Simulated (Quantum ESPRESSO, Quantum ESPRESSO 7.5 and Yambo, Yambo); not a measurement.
# KBr (Fm-3m): Bethe-Salpeter spectra with Yambo

Wanted: excitons and ε₂ of KBr (Fm-3m), with cost.

Calculated with Quantum ESPRESSO 7.5 and Yambo 5.3.0; PBE and many-body steps on it, plane waves.

## 1. The structure

The structure is cubic, space group Fm-3m (No. 225). The conventional cell has a = 6.600 Å, b = 6.600 Å, c = 6.600 Å, α = 90.00°, β = 90.00°, γ = 90.00°. Nearest to K lie 6 Br at 3.30 Å. Nearest to Br lie 6 K at 3.30 Å. Farther neighbours and most contacts between anions are not listed.

The cell and positions come from the Crystallography Open Database and are kept as given unless a step says otherwise.

## 2. Empty states on the mesh, 4×4×4 mesh, 176 bands

This step: Quantum ESPRESSO 7.5; DFT, PBE, plane waves, norm-conserving pseudopotentials.

The sums over transitions need many empty states on a uniform mesh; this step solves for them.

pw.in

```
&control
  calculation = 'nscf'
  prefix = 'x'
  outdir = 'o'
  pseudo_dir = 'pseudo'
/
&system
  ibrav = 0
  nat = 2
  ntyp = 2
  ecutwfc = 76.0
  nbnd = 176
  force_symmorphic = .true.
/
&electrons
  conv_thr = 1e-9
  electron_maxstep = 80
  diago_full_acc = .true.
  diago_thr_init = 5e-6
/
ATOMIC_SPECIES
  K 39.098 K.upf
  Br 79.904 Br.upf
CELL_PARAMETERS angstrom
  0.0000000000 3.3000000000 3.3000000000
  3.3000000000 0.0000000000 3.3000000000
  3.3000000000 3.3000000000 0.0000000000
ATOMIC_POSITIONS crystal
  K 0.0000000000 0.0000000000 0.0000000000
  Br 0.5000000000 0.5000000000 0.5000000000
K_POINTS automatic
  4 4 4 0 0 0
```

Run with:

```console
> OMP_NUM_THREADS=1 mpirun -n 4 pw.x -nk 4 -in pw.in > pw.out
```

Output:

```text
Program PWSCF v.7.5 starts

     This program is part of the open-source Quantum ESPRESSO suite
     for quantum simulation of materials; please cite
         "P. Giannozzi et al., J. Phys.:Condens. Matter 21 395502 (2009);
         "P. Giannozzi et al., J. Phys.:Condens. Matter 29 465901 (2017);
         "P. Giannozzi et al., J. Chem. Phys. 152 154105 (2020);
     in publications or presentations arising from this work. More details at

     Atomic positions and unit cell read from directory:
     o/x.save/

     Message from routine setup:
[...]
k =-0.3536-0.3536 0.3536 (  5444 PWs)   bands (ev):

[...]
[... 10 further rows ...]
    91.4865  91.5284  91.5284  93.1237  93.1237  93.7897  93.7897  94.3629
    94.6056  95.9446  95.9446  97.6017  97.8771  97.8992  98.1334  98.1334

          k = 0.3536 0.0000 0.0000 (  5425 PWs)   bands (ev):

     [... further k-points ...]

     highest occupied, lowest unoccupied level (ev):     2.0853    6.5214

     XML data file, pseudopotentials, collected wavefunctions

=------------------------------------------------------------------------------=
   JOB DONE.
=------------------------------------------------------------------------------=
```

Elapsed: 20 s, on 4 MPI ranks of Arm Neoverse V1, shared host; peak memory 0.54 GiB; 81 s of CPU time.

This step gave:

```
gap                                                           : 4.436 eV
k of the valence top                                          : 0, 0, 0
k of the conduction bottom                                    : 0, 0, 0
least direct gap                                              : 4.436 eV
k points computed                                             : 8
lowest point of the top converged band, above the valence top : 93.5197 eV
```

On this mesh the gap is 4.436 eV.

The density comes from a self-consistent run that is not shown.

## 3. Conversion and set-up

This step: Yambo 5.3.0; conversion and set-up on PBE, plane waves, norm-conserving pseudopotentials.

The states are converted to the many-body program's format and the q mesh is built.

Run with:

```console
> (cd o/x.save; p2y > p2y.log; mv SAVE ../..); yambo > setup.log
```

Output:

```text
 Yambo, version 5.3.0

 [02] CORE Variables Setup
 =========================

  [02.01] Unit cells
  ==================

  Cell kind             :  FCC
  Atoms in the cell     :  K  Br
  number of K  atoms    :  1
  number of Br atoms    :  1

  List of atomic masses
  Mass of K     :  39.09800
  Mass of Br    :  79.90400

  List of atomic coordinates    : [cc]
  K1       :  0.000000  0.000000  0.000000  order 1
  Br1       :  6.236096  6.236096  6.236096  order 2

  Alat factors          :  6.236096  6.236096  6.236096 [a.u.]
  Direct lattice volume :  485.0298 [a.u.]
[...]
==========================================

 IBZ Q-points                                      :   8
 BZ  Q-points                                      :   64

 K/Q-points units:
 rlu = crystal or reduced units; cc = cartesian coordinates; iku = interal k-units

 Q [1]          [rlu]:  0.000000  0.000000  0.000000
 Q [2]          [rlu]: -0.15345E-16  0.40166E-16  0.25000
 Q [3]          [rlu]:  0.30690E-16 -0.80332E-16 -0.50000
[...]
Q [7]          [rlu]:  0.92343E-17 -0.50000     -0.50000
 Q [8]          [rlu]:  0.250000 -0.500000 -0.250000

  [03.01] X indexes
  =================

   [03.01.01] Sigma indexes
   ========================

 [06] Game Over & Game summary
```

## 4. Screening and self-energy, 4×4×4 mesh, 176 bands, screening to 163.3 eV

G0W0 replaces the xc potential by the self-energy, built once from these orbitals. Only a window of levels is corrected, while the sums run over the empty bands that the input names.

This step: G0W0 on PBE, plane waves, norm-conserving pseudopotentials.

gw1.in

```
HF_and_locXC
gw0
dyson
ppa
em1d
rim_cut
RandQpts= 1000000
RandGvec= 1 RL
EXXRLvcs= 76 Ry
VXCRLvcs= 304 Ry
Chimod= "HARTREE"
% BndsRnXp
 1 | 176 |
%
NGsBlkXp= 12 Ry
% LongDrXp
 1 | 1 | 1 |
%
% GbndRnge
 1 | 176 |
%
DysSolver= "n"
ExtendOut
PPAPntXp= 27.21138 eV
% QPkrange
 1 | 1 | 12 | 15 |
%
```

Run with:

```console
> OMP_NUM_THREADS=1 mpirun -n 4 yambo -F gw1.in -J gw1 -C gw1 > gw1.log
```

Output:

```text
 Yambo, version 5.3.0

 [02] CORE Variables Setup
 =========================

  [... cell, symmetries and grids as in the set-up ...]

  [02.05] Energies & Occupations
  ==============================

  [X] === General ===
  [X] Electronic Temperature                        :  0.000000  0.000000 [eV K]
  [X] Bosonic    Temperature                        :  0.000000  0.000000 [eV K]
  [X] Finite Temperature mode                       : no
  [X] El. density                                   :  0.36174E+24 [cm-3]
[...]
Sx RL components                                 :   5577

   QP @ state[ 1 ] K range                          :  1  1
   QP @ state[ 1 ] b range                          :  12  15
   GF energies kind                                 : Perdew, Burke & Ernzerhof(X)+Perdew, Burke & Ernzerhof(C)
   GF WF`s kind                                     : Perdew, Burke & Ernzerhof(X)+Perdew, Burke & Ernzerhof(C)
   Xs energies kind                                 : Perdew, Burke & Ernzerhof(X)+Perdew, Burke & Ernzerhof(C)
   Xs WF`s kind                                     : Perdew, Burke & Ernzerhof(X)+Perdew, Burke & Ernzerhof(C)

 [11] Game Over & Game summary
```

This step gave:

| Item | Value |
| --- | --- |
| G0W0 gap on the points computed | 7.709 eV |
| starting gap on the mesh | 4.436 eV |
| k of the valence top | 0, 0, 0 |
| k of the conduction bottom | 0, 0, 0 |
| least direct G0W0 gap on the computed points | 7.709 eV |

The gap on the mesh goes from 4.44 eV to 7.71 eV, a correction of +3.27 eV.

The gap opens by 3.273 eV; the next steps shift the empty bands rigidly by 3.273 eV. The exciton steps add spin-orbit coupling, which this shift does not hold.

## 5. Empty states on the mesh, 4×4×4 mesh, 58 bands

This step: Quantum ESPRESSO 7.5; DFT, PBE with spin-orbit coupling, plane waves, norm-conserving pseudopotentials.

pw.in: that of step 2 with these lines changed.

```diff
@@ -11,4 +11,6 @@
   ecutwfc = 76.0
-  nbnd = 176
+  nbnd = 58
   force_symmorphic = .true.
+  noncolin = .true.
+  lspinorb = .true.
 /
```

Run with:

```console
> OMP_NUM_THREADS=1 mpirun -n 4 pw.x -nk 4 -in pw.in > pw.out
```

Output:

```text
[banner, memory and clock lines left out]
Program PWSCF v.7.5 starts

     Atomic positions and unit cell read from directory:
     o/x.save/

     Message from routine setup:
     using ibrav=0 with symmetry is DISCOURAGED, use correct ibrav instead

     G-vector sticks info

     bravais-lattice index     =            0
     lattice parameter (alat)  =       8.8192  a.u.
     unit-cell volume          =     485.0298 (a.u.)^3
     number of atoms/cell      =            2
     number of atomic types    =            2
     number of electrons       =        26.00
[...]
22.6437  22.6438

          k = 0.1768 0.1768-0.1768 (  5414 PWs)   bands (ev):

[...]
21.2555  21.2555

          k =-0.3536-0.3536 0.3536 (  5444 PWs)   bands (ev):

[...]
13.2117  13.2117  13.2534  13.2534  15.8141  15.8141  15.8355  15.8355
    15.9451  15.9451  18.0745  18.0745  20.4216  20.4216  20.4578  20.4579
    21.8519  21.8519

          k = 0.3536 0.0000 0.0000 (  5425 PWs)   bands (ev):

     [... further k-points ...]

     highest occupied, lowest unoccupied level (ev):     2.2484    6.5234

     XML data file, pseudopotentials, collected wavefunctions
```

Elapsed: 14 s, on 4 MPI ranks; peak memory 0.49 GiB; 57 s of CPU time.

This step gave:

```yaml
gap: 4.275 eV
k_of_the_valence_top: 0, 0, 0
k_of_the_conduction_bottom: 0, 0, 0
least_direct_gap: 4.275 eV
k_points_computed: 8
lowest_point_of_the_top_converged_band_above_the_valence_top: 17.78 eV
```

On this mesh the gap is 4.275 eV.

The density comes from a self-consistent run that is not shown, made with spin-orbit coupling and fully relativistic files.

## 6. Conversion and set-up

This step: Yambo 5.3.0; conversion and set-up on PBE with spin-orbit coupling, plane waves, norm-conserving pseudopotentials.

Run with:

```console
> (cd o/x.save; p2y > p2y.log; mv SAVE ../..); yambo > setup.log
```

Output:

```text
 Yambo, version 5.3.0

 [02] CORE Variables Setup
 =========================

  [02.01] Unit cells
  ==================

  Cell kind             :  FCC
  Atoms in the cell     :  K  Br
  number of K  atoms    :  1
  number of Br atoms    :  1

  List of atomic masses
  Mass of K     :  39.09800
  Mass of Br    :  79.90400

  List of atomic coordinates    : [cc]
  K1       :  0.000000  0.000000  0.000000  order 1
  Br1       :  6.236096  6.236096  6.236096  order 2

  Alat factors          :  6.236096  6.236096  6.236096 [a.u.]
  Direct lattice volume :  485.0298 [a.u.]
[...]
==========================================

 IBZ Q-points                                      :   8
 BZ  Q-points                                      :   64

 K/Q-points units:
 rlu = crystal or reduced units; cc = cartesian coordinates; iku = interal k-units

 Q [1]          [rlu]:  0.000000  0.000000  0.000000
 Q [2]          [rlu]: -0.15345E-16  0.40166E-16  0.25000
 Q [3]          [rlu]:  0.30690E-16 -0.80332E-16 -0.50000
[...]
Q [7]          [rlu]:  0.92343E-17 -0.50000     -0.50000
 Q [8]          [rlu]:  0.250000 -0.500000 -0.250000

  [03.01] X indexes
  =================

   [03.01.01] Sigma indexes
   ========================

 [06] Game Over & Game summary
```

(Part 1 of 3 ends here.)

[Paths, hosts, dates, memory and timing lines, banners, echoed tables and standing remarks are left out of the program output.]

[Logs are printed without paths, hosts, clocks, repeated set-up lines and the standing remarks that a program may print on its own settings, such as how far it seeks lower states.]

[Runs of the session that timed out or met a known fault of the program may be left out.]

[Hosts, paths, dates, database ids (printed as entryN), source tags and the programs' standing remarks are cut or masked in the printed files.]
